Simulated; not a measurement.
# CaZn2P2, a known structure type with other elements, at an estimated volume

```xyz
5
Lattice="4.1302 0.0000 0.0000 -2.0651 3.5768 0.0000 0.0000 0.0000 6.9564" Properties=species:S:1:pos:R:3 pbc="T T T"
P    -0.0002    2.3847    1.7968
P     2.0653    1.1922    5.1596
Ca    0.0000    0.0000    0.0000
Zn   -0.0002    2.3847    4.3846
Zn    2.0653    1.1922    2.5718
```

Level: PBE, with U_eff = 1.96 eV on P p (all-electron-ortho-atomic projectors), no spin polarisation; 420 eV; 7×7×4 Γ-centred mesh; cold occupations (width 0.0657 eV); the program, fixed geometry.

(1) Which element gives electrons and which takes them?

(2) Describe some of the short contacts.

(3) Metal or insulator? Give the gap.

(4) Which atom feels the largest force, and which way?

(5) What does the stress say?

Origin: a known structure type with other elements, at an estimated volume, so it need not be a known compound. Caveats: a Hubbard term without moments, so a magnetic state may lie lower.

## Answers

(1) Bader charges in e: Ca +1.45, Zn +0.65, P -1.37. In the mean Ca gives up most and P takes most.

(2) P–Zn at 2.51 Å: least valence density 0.36 e/Å³ and ELF 0.35 there. Ca–P at 2.99 Å: least valence density 0.14 e/Å³ and ELF 0.11 there, a closed-shell (ionic or weak) contact. Ca–Zn at 3.51 Å: least valence density 0.07 e/Å³ and ELF 0.06 there. Both are smooth PAW fields, read partly inside the augmentation spheres.

(3) The gap is 1.29 eV, direct at the points sampled. A semilocal functional usually gives too small a gap.

(4) The largest is on P1 (and as large on other atoms): 0.46 eV/Å, components (0.00, 0.00, 0.46). It makes 72° with the line to a nearest neighbour, Zn5 at 2.51 Å.

(5) The pressure is -4.9 GPa (compression positive), so with the atoms held at these fractions the cell would first shrink.

The run behind this (5 atoms in its input) took 57 s (wall time) on one thread (processor not recorded). The program was a development build.
